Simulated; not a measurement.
**Cr3Ge: from a trial structure to a relaxed crystal**

These are results of an electronic-structure code, DFT PBE, scalar-relativistic, plane waves, PAW, not measurements. Cutoff 420 eV, Γ-centred k mesh, Gaussian smearing, no spin polarisation in the final step.

Cr3Ge was placed on the Cu3Au (L1_2) structure type (Pm-3m, No. 221), with Ge in place of Au, Cr in place of Cu, at a guessed volume.

```
CELL_PARAMETERS angstrom
3.59830 0.00000 0.00000
0.00000 3.59830 0.00000
0.00000 0.00000 3.59830
ATOMIC_POSITIONS crystal
Cr 0.00000 0.50000 0.50000
Cr 0.50000 0.00000 0.50000
Cr 0.50000 0.50000 0.00000
Ge 0.00000 0.00000 0.00000
```

Steps on the 6×6×6 mesh (4 atoms). 4 of 4 steps are shown, and the free energy counts from the last. Trial steps that were taken back and renewals of the plane-wave basis can be among the rows.

| step | ΔF (meV/atom) | V (Å³/atom) | P (GPa) |
| --- | --- | --- | --- |
| 1 | 24.6 | 11.65 | 12.99 |
| 2 | 1.1 | 12.16 | 2.22 |
| 3 | 0.3 | 12.27 | 0.17 |
| 4 | 0.0 | 12.27 | 0.22 |

A final relaxation ran on a 12×12×12 mesh. The relaxed crystal, Pm-3m (No. 221):

```
Cr Ge
1.0
     3.66252    0.00000    0.00000
     0.00000    3.66252    0.00000
     0.00000    0.00000    3.66252
Cr Ge
3 1
Direct
  0.00000 0.50000 0.50000
  0.50000 0.00000 0.50000
  0.50000 0.50000 0.00000
  0.00000 0.00000 0.00000
```

```json
{
 "Volume per atom": "12.28 Å³",
 "Density": "7.73 g/cm³",
 "Energy over the elements": "0.16 eV/atom",
 "Gap on the 12×12×12 mesh": "0 eV (a metal)"
}
```

Energies over the elements count from the elements' standard structures at the same level, with no empirical corrections.

The final run used a 12×12×12 mesh on its 4-atom cell and 0.10 eV smearing. For metals, differences of a few meV/atom aren't resolved.

A structure relaxed within its symmetry needn't be a true minimum.

Cost: 3 runs of about 1.1 core-minutes in all, on Intel Xeon Platinum 8259CL (Skylake/Cascade Lake) (shared hosts).